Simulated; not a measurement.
**BaS (rocksalt): other levels of theory at one geometry**

One table from this session's results is given with a row withheld; the runs are named, their logs left out.

Method: DFT at several levels, plane waves, PAW.

1 further run of the same task is left out (it didn't finish).

## The starting structure

It takes space group Fm-3m (No. 225, cubic). Conventional cell: a = 6.428 Å, b = 6.428 Å, c = 6.428 Å, α = 90.00°, β = 90.00°, γ = 90.00°. Ba (site symmetry m-3m) is surrounded by 6 S at 3.21 Å. S (site symmetry m-3m) is surrounded by 6 Ba at 3.21 Å.

Coordinates:

```cif
data_structure
_symmetry_space_group_name_H-M 'P 1'
_symmetry_Int_Tables_number 1
_cell_length_a 4.5456
_cell_length_b 4.5456
_cell_length_c 4.5456
_cell_angle_alpha 60.000
_cell_angle_beta 60.000
_cell_angle_gamma 60.000
_cell_volume 66.41
loop_
_atom_site_label
_atom_site_type_symbol
_atom_site_fract_x
_atom_site_fract_y
_atom_site_fract_z
_atom_site_occupancy
Ba1 Ba 0.50000 0.50000 0.50000 1
S1 S 0.00000 0.00000 0.00000 1
```

An earlier run at PBE left this cell at 33.206 Å³/atom and 0.00 GPa (10×10×10 mesh), mesh gap 2.23 eV.

Levels to run: PBE+SOC; r²SCAN; PBEsol; LDA; HSE06. Hardware: 4 threads of Arm Neoverse N1, shared host.

The first run:

File input.yaml:

```yaml
crystal:
  lattice:
    - [0.0, 3.2142043034, 3.2142043034]
    - [3.2142043034, 0.0, 3.2142043034]
    - [3.2142043034, 3.2142043034, 0.0]
  atoms:
    - { symbol: Ba, position: [0.5, 0.5, 0.5] }
    - { symbol: S, position: [0.0, 0.0, 0.0] }
basis:
  ecutwfc: 420
  ecutrho_ratio: 4
kpoints:
  mp_grid: { grid: [10, 10, 10] }
hamiltonian:
  xc: pbe
scf:
  occupations: { method: gaussian, width: 0.05 }
output:
  forces: true
  stress: true
  eigenvalues: true
  populations: true
  dos: { projected: true, de: 0.02 }
  write_density: true
  write_potential: true
  elf: true
  volumetric_format: npy
magnetization:
  noncollinear: true
  spin_orbit: true
```

Run with:

```bash
> dft run input.yaml --threads 4 --pin off --max-ram 7168MiB --backend cpu --events-out ev --progress --plain --runs-dir out
```

Among the steps run: PBE+SOC; r²SCAN; PBEsol; LDA; HSE06.

One of the session's tables, all rows but one given; the rest of the session is left out.

```
  level  gap on the mesh (eV)  pressure (GPa)
    PBE                  2.23             0.0
    LDA                  2.04            -3.2
 PBEsol                  2.11            -1.9
PBE+SOC                  2.19             0.0
 r²SCAN                  2.58            -0.1
  HSE06                     ?               ?
```

**Question.** Estimate the row for HSE06.

As computed: gap on the mesh (eV): 3.14; pressure (GPa): -0.4. In the column «gap on the mesh (eV)» it is the highest.

The pressure runs from -3.2 GPa (LDA) to 0.0 GPa (PBE); a negative pressure means that level wants a smaller cell, a positive one a larger cell. The gap is widest with HSE06 (3.14 eV) and narrowest with LDA (2.04 eV). Total energies of different levels have different zeros and can't be compared.

Caveats from the session: Warnings in the runs' records: stress scf threshold loose, stress exchange threshold loose.

Wall-clock times with 2 atoms in the input: LDA single point, 1.8 s; PBEsol single point, 2 s; r2SCAN single point, 4.7 s; PBE single point, 8.8 s; PBE single point with spin-orbit coupling, 10 s; HSE06 single point, 29 s. They ran on 4 threads of Arm Neoverse N1. This isn't a like-for-like benchmark. The machines were shared with other jobs. The program was a development build.
